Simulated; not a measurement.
This FeRe2Ge2P structure is the end of a relaxation. The cell was found from a structure generator's guess, not taken from experiment.

These are results of DFT PBE, scalar-relativistic, plane waves, PAW, not measurements. Cutoff 420 eV, Γ-centred mesh, Gaussian smearing, collinear spin.

```xyz
6
Lattice="4.2223 0.0000 0.0000 0.0000 4.2223 0.0000 0.0000 0.0000 5.2988" Properties=species:S:1:pos:R:3 pbc="T T T"
Fe    2.1111    2.1111    5.2564
Re    0.0000    2.1111    3.9294
Re    2.1111    0.0000    3.9294
Ge    0.0000    2.1111    1.2793
Ge    2.1111    0.0000    1.2793
P     0.0000    0.0000    2.8719
```

Formation energies are uncorrected and refer to the elements' standard structures at the same level. The references include black phosphorus.

**Question.** Find its symmetry and describe it.

**Answer.** P4mm (No. 99). Conventional cell: a = 4.222 Å, c = 5.299 Å. Fe is surrounded by 4 Ge at 2.49 Å and 4 Re at 2.49 Å; around Re lie 2 P at 2.36 Å, 2 Fe at 2.49 Å, 2 Ge at 2.65 Å and 4 Re at 2.99 Å; Ge has 2 Fe at 2.49 Å, 2 P at 2.64 Å, 2 Re at 2.65 Å and 4 Ge at 2.99 Å; P has 4 Re at 2.36 Å and 4 Ge at 2.64 Å.

**Question.** How far does it lie from the elements in energy?

**Answer.** +0.20 eV/atom. It can't be a ground state, since the elements alone are lower.

**Question.** Is it a metal?

**Answer.** Yes, bands cross the Fermi level on the 8×8×6 mesh.

**Question.** Which magnetic moments does it keep?

**Answer.** 0.20 μB per atom net, the space between the atoms included; by site: Fe 1.1 μB.

The last run used collinear spin, an 8×8×6 mesh (in the run's order of axes) for its 6-atom cell and Gaussian smearing of 0.10 eV. Spin–orbit coupling, which can matter for Re, is left out. The reference form of P is held partly by dispersion forces, which this level lacks. The magnetic state reached may not be the lowest. Symmetry constrained the relaxation, so the result can be a saddle point. Another cell of the same search, in P-4m2, lies 196 meV/atom lower, so this cell isn't the stable form at this level.

Cost: 3 of the runs behind this (PBE cell relaxation; inputs of 6 atoms) took 3.9 to 7.4 min of wall time each, on one thread of Arm Neoverse V2. Launch command: `dft run input.yaml --threads 1 --pin off --max-ram 2560MiB --backend cpu --events-out ev --progress --plain --runs-dir out`. The hosts were shared, and the program was a development build.
